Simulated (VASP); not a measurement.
# BN: structure and properties in VASP, part 2 of 4

Wanted: the relaxed cell of BN and its properties. The start is a cell from a database of measured crystal structures.

VASP 6.6.1; PBE with D3(BJ); plane waves and PAW (B, N).

So far, gap on the k-mesh (eV): step 3 (relaxing cell and atoms (PBE + D3(BJ))) 5.38. The relaxed cell has a = 2.542, c = 4.205 Å (conventional setting).

The database entry behind the starting cell has ideal inner coordinates that were not refined, so it need not match the best structure at ambient conditions.

### Step 4. Density, ELF and potential (PBE + D3(BJ))

The relaxed cell gets a fresh self-consistent run, on a basis set for its own volume, to fix the density and to check the remaining stress.

The input, INCAR:

```
SYSTEM = BN
PREC = Accurate
ENCUT = 520
EDIFF = 1E-06
NELM = 100
ISMEAR = 0
SIGMA = 0.05
LREAL = .FALSE.
ALGO = Normal
GGA = PE
IVDW = 12
NBANDS = 14
LORBIT = 11
LWAVE = .FALSE.
LCHARG = .TRUE.
ISIF = 2
LELF = .TRUE.
LVHAR = .TRUE.
```

The input, POSCAR:

```
BN
1.0
    2.5424592805      0.0000000000      0.0000000000
   -1.2712296403      2.2018343250      0.0000000000
    0.0000000000      0.0000000000      4.2045635586
B N
2 2
Direct
    0.6666666667      0.3333333333      0.0002552075
    0.3333333333      0.6666666667      0.5002552075
    0.6666666667      0.3333333333      0.3747447925
    0.3333333333      0.6666666667      0.8747447925
```

The input, KPOINTS:

```
Automatic mesh
0
Gamma
10 10 5
0 0 0
```

PAW data sets: B and N (PBE family, release 64).

On the command line:

```console
> mpirun -np 4 vasp_std
```

The program printed:

```text
[banner, memory and clock lines left out]
running    4 mpi-ranks, on    1 nodes
 distrk:  each k-point on    4 cores,    1 groups
 distr:  one band on    1 cores,    4 groups

 POSCAR found type information on POSCAR B N
 POSCAR found :  2 types and       4 ions
 LDA part: xc-table for (Slater+PW92), standard interpolation
|                                                                             |
|           W    W    AA    RRRRR   N    N  II  N    N   GGGG   !!!           |
|           W    W   A  A   R    R  NN   N  II  NN   N  G    G  !!!           |
|           W    W  A    A  R    R  N N  N  II  N N  N  G       !!!           |
|           W WW W  AAAAAA  RRRRR   N  N N  II  N  N N  G  GGG   !            |
|           WW  WW  A    A  R   R   N   NN  II  N   NN  G    G                |
|           W    W  A    A  R    R  N    N  II  N    N   GGGG   !!!           |
|                                                                             |
|     The number of bands has been changed from the values supplied in        |
|     The orbitals not found in the WAVECAR file will be initialized with     |
|     random numbers, which is usually adequate. For correlated               |
|     calculations, however, you should redo the groundstate calculation.     |
|     I found NBANDS = 14. Now, NBANDS = 16.                                  |
|                                                                             |

 POSCAR, INCAR and KPOINTS ok, starting setup
 FFT: planning ... GRIDC
 FFT: planning ... GRID_SOFT
 FFT: planning ... GRID
 WAVECAR not read
 entering main loop
       N       E                     dE             d eps       ncg     rms          rms(c)
DAV:   1     0.379455542224E+02    0.37946E+02   -0.82281E+03  1344   0.966E+02
DAV:   2    -0.345088543452E+02   -0.72454E+02   -0.67216E+02  2000   0.229E+02
DAV:   3    -0.367771011353E+02   -0.22682E+01   -0.22632E+01  1488   0.371E+01
DAV:   4    -0.367824037186E+02   -0.53026E-02   -0.53022E-02  1664   0.206E+00
DAV:   5    -0.367824181939E+02   -0.14475E-04   -0.14475E-04  1464   0.987E-02    0.952E+00
DAV:   6    -0.349942405826E+02    0.17882E+01   -0.22355E+00  1712   0.136E+01    0.453E+00
DAV:   7    -0.348546782460E+02    0.13956E+00   -0.32569E-01  1712   0.459E+00    0.276E+00
DAV:   8    -0.348268826678E+02    0.27796E-01   -0.53478E-02  1584   0.189E+00    0.259E-01
DAV:   9    -0.348256759943E+02    0.12067E-02   -0.19126E-03  1592   0.522E-01    0.136E-01
DAV:  10    -0.348259491367E+02   -0.27314E-03   -0.47901E-04  1600   0.171E-01    0.253E-02
DAV:  11    -0.348259560284E+02   -0.68918E-05   -0.32276E-05  1688   0.552E-02    0.149E-02
DAV:  12    -0.348259569515E+02   -0.92309E-06   -0.56741E-06  1616   0.237E-02
   1 F= -.35665851E+02 E0= -.35665851E+02  d E =-.218278E-15
```

Elapsed: 3.4 s, on 4 MPI ranks of Intel Xeon 6975P-C (Granite Rapids), shared host; peak memory 0.47 GiB; 11 s of CPU time.

Parts of OUTCAR (step 4):

```text
  LATTYP: Found a hexagonal cell.
 ALAT       =     2.5424592805
 C/A-ratio  =     1.6537387996

 Found     42 irreducible k-points:

   k-points           NKPTS =     42   k-points in BZ     NKDIM =     42   number of bands    NBANDS=     16

   ENCUT  =  520.0 eV  38.22 Ry    6.18 a.u.   4.73  4.73  7.82*2*pi/ulx,y,z

   NELECT =      16.0000    total number of electrons

 E-fermi :   7.8694

 k-point     1 :       0.0000    0.0000    0.0000
  band No.  band energies     occupation
    ...
      4       5.4748      2.00000
      5       5.4748      2.00000
      6       7.3333      2.00000
      7       7.6097      2.00000
      8       7.6097      2.00000
      9      15.9968      0.00000
     10      15.9968      0.00000
     11      16.2466      0.00000
     12      17.1870      0.00000
     13      18.4488      0.00000
    ...

 k-point     2 :       0.1000   -0.0000    0.0000
  band No.  band energies     occupation
    ...
      4       4.5017      2.00000
      5       5.0775      2.00000
      6       6.8014      2.00000
      7       7.1183      2.00000
      8       7.3830      2.00000
      9      15.6790      0.00000
     10      16.4246      0.00000
     11      16.5756      0.00000
     12      17.8695      0.00000
     13      19.0622      0.00000
    ...

 Edisp (eV)   -0.83989

  Total      -0.00684    -0.00684    -0.00817     0.00000     0.00000     0.00000
  in kB      -0.46592    -0.46592    -0.55636     0.00000     0.00000     0.00000
  external pressure =       -0.50 kB  Pullay stress =        0.00 kB

  energy-cutoff  :      520.00
  volume of cell :       23.54
      direct lattice vectors                 reciprocal lattice vectors
     2.542459281  0.000000000  0.000000000     0.393319967  0.227083389  0.000000000
    -1.271229640  2.201834325  0.000000000     0.000000000  0.454166778  0.000000000
     0.000000000  0.000000000  4.204563559     0.000000000  0.000000000  0.237836814

 POSITION                                       TOTAL-FORCE (eV/Angst)
 -----------------------------------------------------------------------------------
      1.27123      0.73394      0.00107         0.000000     -0.000000     -0.000744
     -0.00000      1.46789      2.10335        -0.000000      0.000000     -0.000744
      1.27123      0.73394      1.57564        -0.000000     -0.000000      0.000744
     -0.00000      1.46789      3.67792         0.000000     -0.000000      0.000744
 -----------------------------------------------------------------------------------
    total drift:                               -0.000000     -0.000000     -0.000432

  FREE ENERGIE OF THE ION-ELECTRON SYSTEM (eV)
  ---------------------------------------------------
  free  energy   TOTEN  =       -35.6658514446 eV

  energy  without entropy=      -35.6658514446  energy(sigma->0) =      -35.66585144

 total charge
# of ion       s       p       d       tot
------------------------------------------
    1        0.678   1.364   0.000   2.042
    2        0.678   1.364   0.000   2.042
    3        1.216   2.767   0.000   3.983
    4        1.216   2.767   0.000   3.983
--------------------------------------------------
tot          3.788   8.261   0.000  12.049

[... 4 parts as in an earlier step ...]

[... 6 further parts left out ...]
```

This step gave:

| Quantity | Value |
| --- | --- |
| SCF cycles | 12 |
| bands | 16 |
| Fermi energy | 7.869 eV |
| pressure | -0.04961 GPa |

Valence electrons inside each PAW sphere by angular momentum. Sphere charges, by row:

| atom | s (e) | p (e) | d (e) | tot (e) |
| --- | --- | --- | --- | --- |
| B1 | 0.678 | 1.364 | 0 | 2.042 |
| B2 | 0.678 | 1.364 | 0 | 2.042 |
| N3 | 1.216 | 2.767 | 0 | 3.983 |
| N4 | 1.216 | 2.767 | 0 | 3.983 |

ELF in the ac plane at fractional y = 0.333, with atoms of B and N within 0.2 Å of it. It is the smooth field of the valence electrons, not physical close to the nuclei.

Ten even steps from '0' (0.02) to '9' (0.92):
```
8777886300158
8777887411368
7777776422357
6666654322345
5566542111123
3455321000001
2343210000001
1232211111111
2222233444433
5322467777776
7433688877888
8534799865799
8534798622589
7423788511478
6312578644678
5201468888887
3100258999986
2000147999975
1000135789863
2222233444433
5444553100024
7666775100036
```
Columns run along a (2.5 Å), rows up along c (4.2 Å). Atoms in or near the plane, at fractional coordinates: B at (0.67, 0.00), N at (0.67, 0.37).

Electrostatic potential energy in the ac plane at fractional y = 0.333, with atoms of B and N within 0.2 Å of it. With pseudopotentials it is smooth inside the atoms' cores, unlike the true potential.

Ten even steps from '0' (-49 eV) to '9' (1 eV):
```
8898874489536
8888885333347
8888888644578
9988999888899
9999999999999
9999999999999
9999999999999
9999999999999
9888899999999
8877899988999
8777888633588
8877886100048
8888883011017
9999982023017
9999984000028
9999997300269
9999999766789
9999999877889
9999998644579
9999985334347
9999974489536
8999973599735
```
Columns run along a (2.5 Å; values clipped at the 3rd and 97th percentile), rows up along c (4.2 Å). Atoms in or near the plane, at fractional coordinates: B at (0.67, 0.00), N at (0.67, 0.37).

Valence density in the ac plane at fractional y = 0.333, with atoms of B and N within 0.2 Å of it. It is the smooth field of the valence electrons, not physical close to the nuclei.

Ten even steps from '_' (0.1 e/Å³) to '@' (3.8 e/Å³):
```
..................__......
::::::::::::..............
..::::::..................
............____________..
__......__________________
__________________________
__________________________
__________________________
__________________________
__________......::::......
....____....::--======--::
....__....::==**%%%%##++--
::..__....--++%%@@@@@@**--
..______..::++%%@@@@@@**--
..______..::==##@@@@%%++::
__________..--++####**--..
____________..--====--::..
____________..::----::..__
____________....::::::..__
____________............__
__________........__......
................____......
```
Columns run along a (2.5 Å), rows up along c (4.2 Å). Atoms in or near the plane, at fractional coordinates: B at (0.67, 0.00), N at (0.67, 0.37).

In this run the pressure is -0.05 GPa, small enough to go on.

### Step 5. Bands along the symmetry lines (PBE + D3(BJ))

Levels along the symmetry lines show where the bands peak and cross; KPOINTS_OPT computes them in the converged potential.

The input, INCAR:

```
SYSTEM = BN
PREC = Accurate
ENCUT = 520
EDIFF = 1E-06
NELM = 100
ISMEAR = 0
SIGMA = 0.05
LREAL = .FALSE.
ALGO = Normal
GGA = PE
IVDW = 12
NBANDS = 22
LORBIT = 11
LWAVE = .FALSE.
LCHARG = .FALSE.
KPAR = 4
```

POSCAR is that of step 4.

KPOINTS is that of step 4.

The input, KPOINTS_OPT:

```
Line mode
16
Line-mode
Reciprocal
  0.00000000   0.00000000   0.00000000 GAMMA
  0.50000000   0.00000000   0.00000000 M

  0.50000000   0.00000000   0.00000000 M
  0.33333333   0.33333333   0.00000000 K

  0.33333333   0.33333333   0.00000000 K
  0.00000000   0.00000000   0.00000000 GAMMA

  0.00000000   0.00000000   0.00000000 GAMMA
  0.00000000   0.00000000   0.50000000 A

  0.00000000   0.00000000   0.50000000 A
  0.50000000   0.00000000   0.50000000 L

  0.50000000   0.00000000   0.50000000 L
  0.33333333   0.33333333   0.50000000 H

  0.33333333   0.33333333   0.50000000 H
  0.00000000   0.00000000   0.50000000 A

  0.50000000   0.00000000   0.50000000 L
  0.50000000   0.00000000   0.00000000 M

  0.33333333   0.33333333   0.00000000 K
  0.33333333   0.33333333   0.50000000 H
```

On the command line:

```console
> mpirun -np 4 vasp_std
```

The program printed:

```text
[... set-up lines as in an earlier step ...]
 entering main loop
       N       E                     dE             d eps       ncg     rms          rms(c)
DAV:   1     0.393539747871E+02    0.39354E+02   -0.77310E+03  1856   0.707E+02
DAV:   2    -0.347868181084E+02   -0.74141E+02   -0.70051E+02  2304   0.196E+02
DAV:   3    -0.367787698841E+02   -0.19920E+01   -0.19771E+01  2226   0.271E+01
DAV:   4    -0.367824140320E+02   -0.36441E-02   -0.36440E-02  1974   0.129E+00
DAV:   5    -0.367824182491E+02   -0.42171E-05   -0.42171E-05  2214   0.426E-02    0.952E+00
DAV:   6    -0.349959059910E+02    0.17865E+01   -0.13003E+00  1962   0.992E+00    0.454E+00
DAV:   7    -0.348536426852E+02    0.14226E+00   -0.27996E-01  2156   0.348E+00    0.277E+00
DAV:   8    -0.348262436612E+02    0.27399E-01   -0.40850E-02  2154   0.138E+00    0.249E-01
DAV:   9    -0.348256840156E+02    0.55965E-03   -0.10741E-03  1950   0.345E-01    0.142E-01
DAV:  10    -0.348259469983E+02   -0.26298E-03   -0.30241E-04  1944   0.121E-01    0.204E-02
DAV:  11    -0.348259566637E+02   -0.96653E-05   -0.11951E-05  2156   0.311E-02    0.163E-02
DAV:  12    -0.348259569922E+02   -0.32854E-06   -0.28359E-06  2012   0.147E-02
   1 F= -.35665851E+02 E0= -.35665851E+02  d E =-.241938E-25
 Start KPOINTS_OPT (optional k-point list driver)
k-point batch [1-42\144]
       N       E                     dE             ncg
DAV:   1     0.272187866523E+04   -0.23276E+05     1856
DAV:   2    -0.274227673764E+03   -0.29961E+04     2320
DAV:   3    -0.354872719928E+03   -0.80645E+02     2174
DAV:   4    -0.355001897667E+03   -0.12918E+00     2030
DAV:   5    -0.355002026616E+03   -0.12895E-03     2220
DAV:   6    -0.355002026813E+03   -0.19636E-06     1688
[...]
k-point batch [127-144\144]
       N       E                     dE             ncg
DAV:   1     0.155234211626E+05   -0.14438E+05      792
DAV:   2     0.143054612630E+05   -0.12180E+04      960
DAV:   3     0.142771942695E+05   -0.28267E+02      906
DAV:   4     0.142771516908E+05   -0.42579E-01      858
DAV:   5     0.142771516477E+05   -0.43118E-04      912
DAV:   6     0.142771516476E+05   -0.66673E-07      738
```

The job ended after 7.2 s (4 MPI ranks; peak memory 0.6 GiB; 26 s of CPU time).

From OUTCAR (step 5):

```text
   k-points           NKPTS =     42   k-points in BZ     NKDIM =     42   number of bands    NBANDS=     22

   NELECT =      16.0000    total number of electrons

 E-fermi :   7.9629

 k-point     2 :       0.1000   -0.0000    0.0000
  band No.  band energies     occupation
    ...
      4       4.5017      2.00000
      5       5.0775      2.00000
      6       6.8014      2.00000
      7       7.1184      2.00000
      8       7.3830      2.00000
      9      15.6790      0.00000
     10      16.4246      0.00000
     11      16.5756      0.00000
     12      17.8695      0.00000
     13      19.0622      0.00000
    ...

 Edisp (eV)   -0.83989

  Total      -0.00690    -0.00690    -0.00827     0.00000     0.00000     0.00000
  in kB      -0.46943    -0.46943    -0.56303     0.00000     0.00000     0.00000
  external pressure =       -0.50 kB  Pullay stress =        0.00 kB

 POSITION                                       TOTAL-FORCE (eV/Angst)
 -----------------------------------------------------------------------------------
      1.27123      0.73394      0.00107         0.000000     -0.000000     -0.000770
     -0.00000      1.46789      2.10335        -0.000000      0.000000     -0.000770
      1.27123      0.73394      1.57564         0.000000     -0.000000      0.000770
     -0.00000      1.46789      3.67792        -0.000000     -0.000000      0.000770
 -----------------------------------------------------------------------------------
    total drift:                               -0.000000     -0.000000     -0.000410

  FREE ENERGIE OF THE ION-ELECTRON SYSTEM (eV)
  ---------------------------------------------------
  free  energy   TOTEN  =       -35.6658514853 eV

  energy  without entropy=      -35.6658514853  energy(sigma->0) =      -35.66585149

[... 12 parts as in an earlier step ...]

[... 4 further parts left out ...]
```

This step gave:

- bands: 22
- Fermi energy: 7.963 eV
- pressure: -0.05006 GPa
- least gap on mesh and path: 5.18 eV
- least direct gap on mesh and path: 8.296 eV
- conduction bottom at k: 0.3333, 0.3333, 0

The electronic bands at the labelled points (eV, zero at the valence-band top; v1 is the highest filled band, c1 the lowest empty one):

| point | v4 | v3 | v2 | v1 | c1 | c2 | c3 | c4 |
| --- | --- | --- | --- | --- | --- | --- | --- | --- |
| Γ | -2.13 | -0.28 | 0.00 | 0.00 | 8.39 | 8.39 | 8.64 | 9.58 |
| 0.53 of the way | -4.13 | -3.97 | -1.82 | -1.26 | 7.24 | 9.35 | 10.22 | 11.10 |
| M | -6.94 | -5.01 | -4.44 | -2.12 | 6.73 | 7.98 | 10.62 | 11.53 |
| 0.53 of the way | -6.64 | -6.50 | -4.66 | -3.77 | 6.24 | 9.70 | 11.93 | 13.26 |
| K | -7.22 | -5.46 | -5.45 | -5.45 | 5.18 | 13.53 | 13.53 | 13.92 |
| 0.53 of the way | -5.32 | -3.35 | -1.94 | -1.77 | 8.58 | 8.78 | 10.18 | 11.52 |
| Γ | -2.13 | -0.28 | 0.00 | 0.00 | 8.39 | 8.39 | 8.64 | 9.58 |
| 0.47 of the way | -1.91 | -1.91 | -0.33 | -0.33 | 8.77 | 8.77 | 9.21 | 9.57 |
| A | -1.18 | -1.18 | -1.18 | -1.18 | 9.53 | 9.53 | 9.95 | 9.95 |
| 0.47 of the way | -4.02 | -4.02 | -2.55 | -2.55 | 8.09 | 8.09 | 11.35 | 11.35 |
| L | -3.78 | -3.78 | -3.59 | -3.59 | 6.61 | 6.61 | 10.07 | 10.07 |
| 0.47 of the way | -5.58 | -5.58 | -3.22 | -3.22 | 7.89 | 7.89 | 10.94 | 10.94 |
| H | -7.77 | -7.77 | -3.05 | -3.05 | 9.36 | 9.36 | 10.20 | 10.20 |
| 0.47 of the way | -4.51 | -4.51 | -3.57 | -3.57 | 8.83 | 8.83 | 10.93 | 10.93 |
| A | -1.18 | -1.18 | -1.18 | -1.18 | 9.53 | 9.53 | 9.95 | 9.95 |
| jump to L | -3.78 | -3.78 | -3.59 | -3.59 | 6.61 | 6.61 | 10.07 | 10.07 |
| 0.47 of the way | -5.36 | -4.63 | -3.45 | -2.75 | 6.77 | 6.87 | 10.96 | 11.60 |
| M | -6.94 | -5.01 | -4.44 | -2.12 | 6.73 | 7.98 | 10.62 | 11.53 |
| jump to K | -7.22 | -5.46 | -5.45 | -5.45 | 5.18 | 13.53 | 13.53 | 13.92 |
| 0.53 of the way | -8.32 | -6.38 | -3.96 | -3.96 | 6.95 | 10.78 | 10.78 | 13.01 |
| H | -7.77 | -7.77 | -3.05 | -3.05 | 9.36 | 9.36 | 10.20 | 10.20 |

Of the projections kept (B, N), the largest for each band there; the rest of the weight can lie on other orbitals:

| point | v4 | v3 | v2 | v1 | c1 | c2 | c3 | c4 |
| --- | --- | --- | --- | --- | --- | --- | --- | --- |
| Γ | N 0.71 | N 0.85 | N 0.87 | N 0.87 | B 0.95 | B 0.95 | B 0.84 | B 0.62 |
| M | N 0.56 | N 0.62 | N 0.62 | N 0.71 | B 0.79 | N 0.71 | B 0.78 | B 0.60 |
| K | N 0.55 | N 0.64 | N 0.59 | N 0.59 | B 0.71 | B 0.55 | B 0.55 | N 0.98 |
| Γ | N 0.71 | N 0.85 | N 0.87 | N 0.87 | B 0.95 | B 0.95 | B 0.84 | B 0.62 |
| A | N 0.76 | N 0.76 | N 0.76 | N 0.76 | B 0.69 | B 0.69 | B 0.83 | B 0.83 |
| L | N 0.65 | N 0.65 | N 0.68 | N 0.68 | B 0.63 | B 0.63 | B 0.78 | B 0.78 |

The path lowers the gap by 0.20 eV against the mesh alone, so a band edge lies off the mesh.

The path shows an indirect gap of 5.18 eV (valence top at Γ, conduction bottom at K). The least direct gap is 8.30 eV.

(Continued in part 3 of 4.)

[Lines on the potential files, build, host, timing and source positions are cut from VASP's logs without a mark.]

[Logs are printed without paths, hosts, clocks, repeated set-up lines and the standing remarks that a program may print on its own settings, such as how far it seeks lower states.]

[Hosts, paths, dates, database ids (printed as entryN), source tags and the programs' standing remarks are cut or masked in the printed files.]

[A measured line is paired with the nearest computed mode of its activity, which favours agreement.]

[In band tables of VASP the shares of atoms and orbitals are scaled to a sum of 1 inside the atoms' spheres.]
